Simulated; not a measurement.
## MnV, single run

input.yaml:

```yaml
crystal:
  lattice:
    - [3.576837, 0.0, 0.0]
    - [-1.788419, 3.097636, 0.0]
    - [0.0, 0.0, 5.002388]
  atoms:
    - { symbol: V, position: [0.3333, 0.6667, 0.25] }
    - { symbol: V, position: [0.6666, 0.3333, 0.75] }
    - { symbol: Mn, position: [0.0, 0.0, 0.0] }
    - { symbol: Mn, position: [0.0, 0.0, 0.5] }
  symmetry: { tolerance: 0.0003 }
kpoints:
  mp_grid: { grid: [6, 6, 4], shift: [0, 0, 0] }
magnetization:
  spin_polarized: false
scf:
  occupations: { method: cold, width: 0.0373 }
  eigensolver: { kind: davidson }
hamiltonian:
  pseudopotentials: { kind: paw }
  xc: pbe
basis:
  ecutwfc: 420
  precision: f64
output:
  forces: true
  stress: true
  eigenvalues: true
  write_density: true
  write_potential: true
  elf: true
  volumetric_format: npy
```

Launch command:

```bash
dft run input.yaml --threads 1 --pin off --max-ram 2560MiB --backend cpu --events-out ev --progress --plain --runs-dir out
```

Origin of the cell: a known structure type with other elements, at an estimated volume, so it need not be a known compound.

Output (shortened):

```
SCF iter   1: F=—  HF=-13620.518010 eV  Δρ=5.95e-3  dr2=1.48e-2
SCF iter   2: F=—  HF=-13620.519475 eV  S|Δr|=    0.00e0  Δρ=3.61e-3  dr2=5.41e-3  defer=7
SCF iter   3: F=—  HF=-13620.518737 eV  S|Δr|=    0.00e0  Δρ=1.66e-3  dr2=1.35e-3  defer=1
SCF iter   4: F=—  HF=-13620.518472 eV  S|Δr|=    0.00e0  Δρ=6.08e-4  dr2=1.90e-4
SCF iter   5: F=—  HF=-13620.518470 eV  S|Δr|=    0.00e0  Δρ=7.67e-5  dr2=2.40e-6
SCF iter   6: F=—  HF=-13620.518462 eV  S|Δr|=    0.00e0  Δρ=7.70e-5  dr2=2.87e-6
SCF iter   7: F=—  HF=-13620.518462 eV  S|Δr|=    0.00e0  Δρ=1.72e-5  dr2=1.02e-7
SCF iter   8: F=-13620.518462 eV  HF=-13620.518462 eV  S|Δr|=    0.00e0  Δρ=1.28e-5  dr2=9.51e-8
SCF iter   9: F=—  HF=-13620.518462 eV  S|Δr|=    0.00e0  Δρ=1.33e-5  dr2=1.03e-7
SCF iter  10: F=-13620.518462 eV  HF=-13620.518462 eV  S|Δr|=    0.00e0  Δρ=3.74e-6  dr2=7.85e-9 (applied; sched 1.00e-12)
SCF 1 converged in 10 iterations: F = -13620.518462 eV  dr2 = 7.85e-9
SCF converged after 10 iterations
Stability not checked: this state was not tested for a lower state beside it, because cold or Methfessel-Paxton smearing, or corrected tetrahedra, fill the levels in a way that the test cannot read (fill_not_monotonic; […]
Free energy (F): -13620.518462 eV
Harris-Foulkes:  -13620.518462 eV  (|F-HF|=5.33e-9)
Internal energy: -13620.517933 eV  (E = F + TS)
E sigma→0 (E₀):  -13620.518286 eV
Entropy (-TS):   -0.000529 eV (-0.132 meV/atom)
Fermi energy:    15.581176 eV
--- Per-component energies (eV) ---
  E_band       = -770.511702
  E_kinetic    = 1288.821797
  E_local      = -5913.469218  (includes V_loc(G=0)·N_el)
  E_nonlocal   = 388.019456
  E_hartree    = 2539.493547
  E_xc         = -489.652012
  E_vxc        = -623.707397  (∫ρ·V_xc dr)
  E_paw        = -4822.459695  (= ΣΔE_a)
  E_vpaw       = -989.159935  (= ΣTr[D̂ρ^β])
  E_aug_tail   = 0.000515  (compensation charges beyond the density's cutoff)
  E_ewald      = -6611.272324
  E_smearing   = -0.000529  (= −TS)
  Σ components = -13620.518462   (vs F -13620.518462, Δ=0.00e0)
--- Forces (eV/Å), atoms counted from 1 ---
  atom   1  V      0.000000    -0.000000     0.000000
  atom   2  V     -0.000000     0.000000    -0.000000
  atom   3  Mn     0.000000     0.000000    -0.000000
  atom   4  Mn     0.000000     0.000000     0.000000
  max |Σ_I F_I| component: 1.85e-17 eV/Å
--- Stress (GPa, compression-positive) ---
       -3.675207       0.000000       0.000000
        0.000000      -3.675207      -0.000000
        0.000000      -0.000000      -9.027426
  P = ⅓ Tr σ = -5.4593 GPa (-54.593 kbar)
```

Caveats: no spin polarisation, so a magnetic state may lie lower; the k mesh is coarse if the cell is a metal.

It ran for 5.4 s on 1 thread of Arm Neoverse V1, with other jobs on the host, peak memory 0.34 GiB, from the program's own first density.
